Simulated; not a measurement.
## O started at a second open point in chalcopyrite CuGaSe2, 65 atoms, charge 0

All numbers come from an electronic-structure code (PAW, plane waves, no spin–orbit coupling) at the single k point (¼, ¼, ¼) without its symmetry partners. The atoms were relaxed with PBEsol in a fixed cell; other functionals are single points on those atoms unless said otherwise. The valence top and gap of the host come from the perfect supercell at Γ, which can miss a band edge that doesn't fold there, PBEsol gap 0.10 eV, r²SCAN gap 0.57 eV.

Cell: a = 11.140 Å, b = 11.140 Å, c = 11.071 Å, α = 90.00°, β = 90.00°, γ = 90.00°.

Nearest atoms after relaxation, from the placed atom (for vacancies from the middle of the vacant sites): Se at 1.81 Å, Ga at 1.82 Å, Se at 2.78 Å, Ga at 2.93 Å, Cu at 2.97 Å, Se at 3.30 Å, Se at 3.40 Å, Cu at 3.48 Å.

Chemical potentials μ are those of reference phases of the elements at zero temperature by the same functional (the usual solids, diamond for C, grey Sn, and the molecules H2, N2, O2, F2, Cl2, Br2 and S8).

| functional | E(defect) − E(host) − Σ nμ + q·E_VBM (eV) | monopole (eV) | alignment (eV) | formation energy at E_F = VBM (eV) | moment (μB) | wall time, shared host |
| --- | --- | --- | --- | --- | --- | --- |
| PBEsol | -0.38 | 0.00 | 0.00 | -0.38 | 0 (no spin) | 42 s on NVIDIA H100 (relaxation) |

(1) Estimate the formation energy and moment that r²SCAN gives on these atoms.

r²SCAN one-electron levels near the gap (the ten most localised at most), from the host's valence top:

```tsv
level (eV)	spin	filling	atoms sharing it	element of the atom with most weight
-0.23	both	2.00	43.4	spread
-0.17	both	2.00	43.9	spread
```

All elements are taken at their own reference at once; growth conditions shift these energies, within the limits that competing phases set.

One k point and a cell of this size can leave errors of several tenths of an eV in such numbers.

Answers

(1) -0.18 eV at E_F = VBM, moment 0 (no spin).
